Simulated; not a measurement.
A run on Al2InSb3 as one 6-atom ordering (Imm2) on the zincblende lattice left the output below. Cell and atoms come from a relaxation with r2SCAN.

The cell given to it:
```
CELL_PARAMETERS angstrom
-2.22671 6.67523 3.14923
2.22671 -6.67523 3.14923
2.22671 6.67523 -3.14923
ATOMIC_POSITIONS crystal
Al 0.66806 0.99969 0.66838
Sb 0.43419 0.26065 0.17354
Al 0.33131 0.99969 0.33162
Sb 0.08711 0.26065 0.82646
In 0.00099 0.00099 0.00000
Sb 0.72833 0.22833 0.50000
```

Main lines of the log:
```
scf.n_extra_bands = 5 over 32 filled bands (N_el = 64.0): the run solves 37 bands
Functional definition: PBE
Crystal: 6 atoms, lattice volume = 187.238 Å³
Basis set: ecut = 420 eV, 3683 PW (Γ), FFT grids on a1+a2, a2, a2+a3
Bands: 37, of which v1, the nominal top of the filled ones, is band 32 counted from 1 (31 counted from 0)
Symmetry: 4 space group operations
Space group: Imm2 (ITA 44)
k-points: 95 of 512 (time reversal used)
preconditioner: auto → Resta (q_TF=auto, 2.281 Å⁻¹)  ε∞=3.6  [insulator: Δε(μ)=0.774 eV  σ=0.020 eV  ℏωp=15.8 eV]
SCF 1 converged in 7 iterations: F = -26127.213547 eV  dr2 = 3.48e-8
NSCF: frozen V_eff on 114 k-points
SCF converged after 7 iterations
Free energy (F): -26127.213547 eV
Fermi energy:    6.852999 eV
--- Per-component energies (eV) ---
  E_band       = -685.887883
  E_kinetic    = 909.041322
  E_local      = -7285.605101
  E_nonlocal   = 1478.238224
  E_hartree    = 3229.764830
  E_xc         = -708.099661
  E_vxc        = -443.521261
  E_paw        = -18820.874910
  E_vpaw       = -1803.578072
  E_ewald      = -4929.678268
--- Forces (eV/Å), atoms counted from 1 ---
  atom   1  Al      0.00000      0.00229    -0.00573
  atom   2  Sb      0.00000      0.03003      0.02576
  atom   3  Al      0.00000    -0.00229    -0.00573
  atom   4  Sb      0.00000    -0.03003      0.02576
  atom   5  In      0.00000      0.00000      0.01239
  atom   6  Sb      0.00000      0.00000    -0.05244
--- Stress (GPa, compression-positive) ---
        1.264139       0.000000       0.000000
        0.000000       1.302678       0.000000
        0.000000       0.000000       1.324491
  P = ⅓ Tr σ = 1.2971 GPa (12.971 kbar)
--- Band table (eV; the first three rows and the last of 95) ---
  k-point 0: bands = […, 3.2132, 4.6445, 4.9952, 6.3816, 6.4112, 6.4562, 7.2355, 8.0736, 8.6207, 9.4894, …]
  k-point 1: bands = […, 3.3408, 4.1984, 4.6018, 5.3012, 6.0659, 6.2631, 8.1333, 8.8416, 9.2919, 9.3974, …]
  k-point 2: bands = […, 3.6465, 3.7023, 3.8213, 4.2969, 5.3123, 5.8874, 8.6968, 9.1810, 9.2467, 9.5550, …]
  k-point 94: bands = […, 4.2208, 4.2620, 4.6406, 4.8811, 5.8112, 6.2262, 7.6357, 7.8106, 8.6258, 8.9768, …]
```

Task: Write the input file that gave this output, leaving the band path aside.

Result:
```yaml
crystal:
  # lattice and atoms as above
kpoints:
  mp_grid: { grid: [8, 8, 8] }
hamiltonian:
  xc: pbe
scf:
  occupations: { method: fermi_dirac, width: 0.02 }
  n_extra_bands: 5
output:
  forces: true
  stress: true
  eigenvalues: true
```
A single point prints forces and stress when the output block asks for them. Keys that only write grids to files are left aside. This is the file that was run, less any keys that only write grids; thresholds and some counts can't be read off the log exactly.

Command: `dft run input.yaml --threads 4 --pin off --max-ram 6451MiB --backend cpu --events-out ev --progress --plain --runs-dir out`. Wall time 28 s on 4 threads of Arm Neoverse V2 (shared host), load about 0.6 per core; peak host memory 0.95 GiB.

These are computed values for a spin-unpolarised cell that may be hypothetical; none is a measurement.

Spin-orbit coupling is left out, which matters wherever the heavy atoms make up the band edges.
